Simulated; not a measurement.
Method: DFT PBE, scalar-relativistic, plane waves, PAW. All cells share a 420 eV cutoff and Γ-centred k meshes spaced about 0.3 Å⁻¹ or finer (0.25 for metals, 2π included). No spin polarisation.

Temperature and zero-point effects are left out.

Two forms of Sn₄H were relaxed alike.

1. Space group P4/mmm (No. 123), tetragonal, a = 4.284 Å, c = 7.453 Å. Sn on its first site has 1 H at 1.93 Å, 4 Sn at 3.05 Å and 1 Sn at 3.59 Å; Sn on its second site has 5 Sn at 2.93–3.05 Å; H has 2 Sn at 1.93 Å.

2. Space group I4/mmm (No. 139), tetragonal, a = 6.136 Å, c = 6.809 Å. Sn on a site of symmetry 4mm has 1 H at 1.90 Å and 5 Sn at 3.01–3.07 Å; Sn on a site of symmetry -4m2 is surrounded by 4 Sn at 3.07 Å, 2 Sn at 3.40 Å and 4 H at 3.51 Å; around H lie 2 Sn at 1.90 Å and 8 Sn at 3.51 Å.

Task: Which is lower in energy, and by how much?

Result: Cell 1 is lower, by 46 meV/atom. Cell 1 has space group P4/mmm (No. 123), 27.4 Å³/atom and no gap on its mesh; cell 2 has space group I4/mmm (No. 139), 25.6 Å³/atom and no gap. The lower one is the more open, so pressure narrows the difference. Even the lower one lies +0.17 eV/atom against the reference forms of the elements (uncorrected), so neither is stable at this level. Both come from trial cells of a structure search, whose lowest cell (P-3m1, 31.8 Å³/atom) lies 81 meV/atom below the lower of the two.

With hydrogen, zero-point motion can shift such differences by 10 meV/atom or more. With atoms moved at random, cell 1 came back. Cell 2 had no clear such test and can be a saddle point. Some types were kept out of the candidates beforehand, so the set may lack a known form.

Timing: 3 of the runs behind this (PBE cell relaxation; inputs of 5 to 10 atoms) needed 37 s to 6.5 min of wall time each, on one thread of Intel Xeon 6975P-C (Granite Rapids). Launch command: `dft run input.yaml --threads 1 --pin off --max-ram 2560MiB --backend cpu --events-out ev --progress --plain --runs-dir out`. The hosts were shared with other jobs. The program was a development build.
